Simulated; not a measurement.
**Mo3WSe8: competing structures**

Method: DFT PBE, scalar-relativistic, plane waves, PAW. All cells share a 420 eV cutoff and Γ-centred k meshes spaced at most about 0.3 Å⁻¹ (2π included). No spin polarisation.

Formation energies are uncorrected and refer to the elements' standard structures at the same level.

Temperature and zero-point effects are left out. Only the structures computed here compete, so a lower one can exist. No dispersion correction is applied, so the spacing and binding between layers, chains or molecules are poorly described (P-6m2 at 24.1 Å³/atom, P-6m2 at 25.0 Å³/atom, P-6m2 at 25.9 Å³/atom), and this can change margins and order among such cells. These runs have no spin–orbit coupling, which can matter for W. Kohn–Sham gaps at this level usually fall short of measured ones. The reference form of Se is held partly by dispersion forces, which this level lacks.

Invented guesses were relaxed alike, and ends that match in structure were merged. ΔE counts from the first row. Coordination counts Se atoms around Mo and W (those within 1.25 times the shortest such distance or 1.15 times the sum of covalent radii, 1.27 where that leaves under three). The ends were matched against large subsets of the Crystallography Open Database and the Materials Project, so a missing match doesn't prove that a structure is unreported.

```tsv
#	reached from	type and space group	atoms	Å³/atom	coordination	ΔE (meV/atom)	gap on mesh (eV)	in databases	checks
1	Mo and W ordered on 2H molybdenite sites	P-6m2 (No. 187)	12	24.1	Mo 6, W 6	0	1.22	no match	no imaginary mode on a 3×3×1 q mesh
2	Mo/W ordered on a cell of MoSe2	P-6m2 (No. 187)	12	25.0	Mo 6, W 6	0	1.22	no match	no imaginary mode at Γ (other wave vectors untested)
3	Mo/W ordered on a cell of MoSe2	P-6m2 (No. 187)	12	25.9	Mo 6, W 6	1	1.22	no match	unstable against strain, though with no imaginary mode at Γ (other wave vectors untested)
```

The first two are tied within the noise. The first: Space group P-6m2 (No. 187), hexagonal, a = 3.321 Å, c = 30.334 Å. Around Mo on a site of symmetry -6m2 lie 6 Se at 2.54 Å; around Mo on a site of symmetry 3m lie 6 Se at 2.54 Å; W is surrounded by 6 Se at 2.55 Å; around Se on its first site lie 3 W at 2.55 Å; around Se on its second site lie 3 Mo at 2.54 Å; 2 more sites not described. Its energy over the elements is −0.653 eV/atom. A negative formation energy is needed for stability but isn't enough: competing phases decide. An observed structure of this formula, if there is one, may be missing.

```cif
data_structure
_symmetry_space_group_name_H-M 'P-6m2'
_symmetry_Int_Tables_number 187
_cell_length_a 3.3207
_cell_length_b 3.3207
_cell_length_c 30.3339
_cell_angle_alpha 90.000
_cell_angle_beta 90.000
_cell_angle_gamma 120.000
_cell_volume 289.68
loop_
_atom_site_label
_atom_site_type_symbol
_atom_site_symmetry_multiplicity
_atom_site_Wyckoff_symbol
_atom_site_fract_x
_atom_site_fract_y
_atom_site_fract_z
_atom_site_occupancy
Mo1 Mo 1 f 0.66667 0.33333 0.50000 1
Mo2 Mo 2 h 0.33333 0.66667 0.74955 1
W1 W 1 e 0.66667 0.33333 0.00000 1
Se1 Se 2 h 0.33333 0.66667 0.05533 1
Se2 Se 2 h 0.33333 0.66667 0.55501 1
Se3 Se 2 i 0.66667 0.33333 0.80456 1
Se4 Se 2 i 0.66667 0.33333 0.30547 1
```

The second: Space group P-6m2 (No. 187), hexagonal, a = 3.321 Å, c = 31.441 Å. Around Mo on a site of symmetry -6m2 lie 6 Se at 2.54 Å; Mo on a site of symmetry 3m has 6 Se at 2.54 Å; around W lie 6 Se at 2.55 Å; Se on its first site has 3 W at 2.55 Å; 3 more sites not described. Counting Se atoms around Mo and W, the first and the second both have Mo 6, W 6. Shaken at random and relaxed again, row 1 came back. Shaken at random and relaxed again, row 3 came back. Cells without such a test can be saddle points.
